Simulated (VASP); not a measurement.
Wanted: the native input for a VASP 6.6.1 run.

```yaml
Task: single point
Functional: PBE
Potentials_or_basis: VASP PAW PBE potentials, release 64 (Cs_sv, H)
Cutoff: 520 eV
k_mesh: 6 × 6 × 6
Occupations: fermi-dirac, width 0.02 eV
Spin: no spin polarisation
Dipole_correction: no
Further_INCAR_settings: ALGO = Fast; EDIFF = 1e-06; NBANDS = 12
```

The structure of CsH lies in POSCAR:

```
CsH
1.0
    0.0969328436      3.5921074942      3.5921074942
    3.5921074942      0.0969328436      3.5921074942
    3.5921074942      3.5921074942      0.0969328436
Cs H
1 1
Direct
    0.0023230713      0.0023230713      0.0023230713
    0.2476769287      0.2476769287      0.2476769287
```

The cell was built by a generator and needn't be a form met in nature.

The cell isn't the ideal one: shear_111 strain +4.2%.

The input as run:

INCAR

```
  PREC = Accurate
  ENCUT = 520
  EDIFF = 1E-6
  ISMEAR = -1
  SIGMA = 0.02
  LREAL = F
  LASPH = T
  NELM = 60
  ALGO = Fast
  ISIF = 2
  LWAVE = F
  LCHARG = F
  GGA = PE
  NBANDS = 12
```

KPOINTS

```
regular mesh
0
Gamma
  6 6 6
```

Potentials or basis: VASP PAW PBE potentials, release 64 (Cs_sv, H).

The run is started by

```bash
$ cat potpaw_PBE.64/Cs_sv/POTCAR potpaw_PBE.64/H/POTCAR > POTCAR
$ mpirun -np 1 vasp_std > vasp.out
```

Results of the run:

| Quantity | Value |
| --- | --- |
| Pressure | -0.2 GPa |
| Largest force | 0.004 eV/Å |
| Band gap on the k mesh | 2.90 eV, indirect (least direct gap 2.92 eV) |

Caveat: spin-orbit coupling is left out, which moves the levels of the heavy elements.

Wall time 25 s on 1 thread of Intel(R) Xeon(R) 6975P-C (Granite Rapids), on a shared host, peak memory 0.24 GiB.
